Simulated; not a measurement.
An input:

```yaml
crystal:
  lattice:
    - [0.0, 2.7934793647, 2.7934793647]
    - [2.7934793647, 0.0, 2.7934793647]
    - [2.7934793647, 2.7934793647, 0.0]
  atoms:
    - { symbol: Si, position: [0.5, 0.5, 0.5] }
    - { symbol: Si, position: [0.75, 0.75, 0.75] }
hamiltonian:
  xc: r2scan
  pseudopotentials:
    kind: paw
    paw:
      Si: "pseudopotentials/Si.paw"
basis:
  ecutwfc: 500
  fft_grid_basis: typed
kpoints:
  mp_grid: { grid: [9, 9, 9], shift: [0, 0, 0] }
magnetization:
  spin_polarized: false
scf:
  occupations: { method: fermi_dirac, width: 0.05 }
output:
  stress: true
```

and its output:

```
Engine: dft, x86_64-unknown-linux-gnu
Pseudopotentials: kind: paw
Pseudopotential: Si, paw, valence charge 4, recommended cutoff 500 eV (meta_gga) 
Functional definition: r2SCAN
  parameter k0 = 0.174
  parameter k1 = 0.065
  parameter a1 = 4.9479
  exchange = r2scan_x(k0 = k0, k1 = k1, a1 = a1)
  correlation = r2scan_c
Crystal: 2 atoms, lattice volume = 43.598 Å³
Basis set: ecut = 500 eV, 1067 PW (Γ), exchange–correlation on 120×120×120 points (64 copies of the dense FFT grid, shifted against one another)
Bands: 8, of which v1, the nominal top of the filled ones, is band 4 counted from 1 (3 counted from 0)
Symmetry: 48 space group operations
Space group: Fd-3m (ITA 227), of the structure as read, at distance tolerance 3.5e-5 Å
k-points: 35 of 729
Non-local potential: Si, projectors of the file, l = 0: 2, l = 1: 2, l = 2: 2
PAW form: soft (Blöchl's): semilocal exchange-correlation on the pseudo side does not see the compensation charge
PAW frozen core: Si, regenerated for the run's functional (the file was generated under x = pbe(κ = 0.804, μ = 0.2195149727645171), c = pbe(β = 0.06672455060314922))
PAW one-centre angular grid: Si, 302 points (default); XC on 160 Gauss nodes
Initial density: superposition of atomic densities (neutral atoms: chi_scale 0, normalization atom), corrected by the library's trained network
Initial wavefunctions: pseudopotential atomic-orbital guess
Functional: x = r2scan, c = r2scan; τ floored in thin density (d = 2e-4 eV/Å³)
SCF iter   1: F=—  HF=-1278.052465 eV  |F-HF|=—  |Δ(HF+E_count)|=         —  Δρ=3.13e-3  dr2=5.07e-3  dr2_τ=9.15e-3  ethr=1.77e-3  ⟨swp⟩=6.0  Hψ=2524  notcnv=0
SCF iter   2: F=—  HF=-1278.062742 eV  |F-HF|=—  |Δ(HF+E_count)|=   1.03e-2  Δρ=1.64e-3  dr2=1.04e-3  dr2_τ=4.40e-6  ethr=6.34e-5  ⟨swp⟩=2.5  Hψ=838  notcnv=0
SCF iter   3: F=—  HF=-1278.062605 eV  |F-HF|=—  |Δ(HF+E_count)|=   1.37e-4  Δρ=1.30e-4  dr2=4.86e-6  dr2_τ=3.70e-7  ethr=1.30e-5  ⟨swp⟩=2.0  Hψ=420  notcnv=0
SCF iter   4: F=—  HF=-1278.062608 eV  |F-HF|=—  |Δ(HF+E_count)|=   3.48e-6  Δρ=3.34e-5  dr2=2.16e-7  dr2_τ=4.01e-9  ethr=6.07e-8  ⟨swp⟩=2.7  Hψ=420  notcnv=0
iter 5 did not close the SCF: its close was put off for the readings that it lacked (scf_convergence_deferred on its scf_iter line)
SCF iter   5: F=-1278.062609 eV  HF=-1278.062609 eV  |F-HF|=2.77e-9  |Δ(HF+E_count)|=   2.66e-7  Δρ=3.92e-6  dr2=4.17e-9  dr2_τ=6.93e-11  ethr=2.69e-9  ⟨swp⟩=2.0  Hψ=420  notcnv=0
SCF iter   6: F=-1278.062609 eV  HF=-1278.062609 eV  |F-HF|=7.55e-11  |Δ(HF+E_count)|=   3.32e-9  Δρ=4.68e-7  dr2=5.61e-11  dr2_τ=1.03e-12  ethr=5.22e-11  ⟨swp⟩=1.6  Hψ=884  notcnv=0
SCF 1 converged in 6 iterations: F = -1278.062609 eV  dr2 = 5.61e-11
SCF converged after 6 iterations
Free energy (F): -1278.062609 eV
Harris-Foulkes:  -1278.062609 eV  (|F-HF|=7.55e-11)
Internal energy: -1278.062607 eV  (E = F + TS)
E sigma→0 (E₀):  -1278.062608 eV
Entropy (-TS):   -0.000001 eV (-0.001 meV/atom)
Fermi energy:    5.725859 eV
--- Per-component energies (eV) ---
  E_band       = 1.903319
  E_kinetic    = 78.284049
  E_local      = -58.399850  (includes V_loc(G=0)·N_el)
  E_nonlocal   = 49.026587
  E_hartree    = 15.890265
  E_xc         = -101.842414
  E_vxc        = -97.904247  (∫ρ·V_xc dr)
  E_paw        = -1038.728262  (= ΣΔE_a)
  E_vpaw       = -4.731295  (= ΣTr[D̂ρ^β])
  E_aug_tail   = 0.000009  (compensation charges beyond the density's cutoff)
  E_vtau       = 3.847510  (kinetic-family band-sum trace: ∫τ·v_τ [+ j·A + Jᵃ·Aᵃ] dr)
  E_ewald      = -222.140126
  E_core_change = -0.152866  (= ΣΔE_core)
  E_smearing   = -0.000001  (= −TS)
  E_closure    = 0.000000  (closes the sum)
  Σ components = -1278.062609   (vs F -1278.062609, Δ=0.00e0)
--- Stress (GPa, compression-positive) ---
       -6.378653       0.000000      -0.000000
       -0.000000      -6.378653      -0.000000
        0.000000       0.000000      -6.378653
  P = ⅓ Tr σ = -6.3787 GPa (-63.787 kbar)
```

The r2SCAN equation of state behind this (2 atoms in its input) took 4 s on one thread (processor not recorded). The program was a development build.
